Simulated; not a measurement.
**CsC: from a trial structure to a relaxed crystal**

Computed with DFT PBE, scalar-relativistic, plane waves, PAW. Cutoff 420 eV, Γ-centred k mesh, Gaussian smearing, collinear spin, first started from parallel moments.

CsC was placed on the FeSi (B20) structure type (P2_13, No. 198), with Cs in place of Fe, C in place of Si, at a guessed volume.

```xyz
8
Lattice="5.8056 0.0000 0.0000 0.0000 5.8056 0.0000 0.0000 0.0000 5.8056" Properties=species:S:1:pos:R:3 pbc="T T T"
Cs    0.7779    0.7779    0.7779
Cs    2.1248    5.0276    3.6807
Cs    3.6807    2.1248    5.0276
Cs    5.0276    3.6807    2.1248
C     4.9028    4.9028    4.9028
C     3.8056    0.9028    2.0000
C     2.0000    3.8056    0.9028
C     0.9028    2.0000    3.8056
```

Cell and atoms relax at zero pressure; the relaxation can't lower the symmetry of the start. After a coarse first stage the cell is made exact in the group found at 0.06 Å.

Energies over the elements count from the elements' standard structures at the same level, with no empirical corrections.

Question: What does it relax into?

Answer: It ends in Fm-3m (No. 225). The result has the rock salt structure. Conventional cell: a = 6.810 Å. Around Cs lie 6 C at 3.40 Å; C is coordinated by 6 Cs at 3.40 Å.

```xyz
2
Lattice="0.0000 3.4049 3.4049 3.4049 0.0000 3.4049 3.4049 3.4049 0.0000" Properties=species:S:1:pos:R:3 pbc="T T T"
Cs    0.0000    0.0000    0.0000
C     3.4049    3.4049    3.4049
```

Question: What are its volume, energy, gap and moment?

Answer: The volume per atom is 39.47 Å³ and the density is 3.05 g/cm³. The energy over the elements is 2.264 eV/atom. The gap on the 4×4×4 mesh is 0.95 eV. The net moment per atom is 1.50 μB and the largest site moment is 2.41 μB.

The final run used a 4×4×4 mesh on its 8-atom cell and 0.02 eV smearing. A later test with randomly moved atoms came back to it.

Cost: 5 runs of about 5.6 core-minutes in all, on Intel Xeon 6975P-C (Granite Rapids) (shared hosts).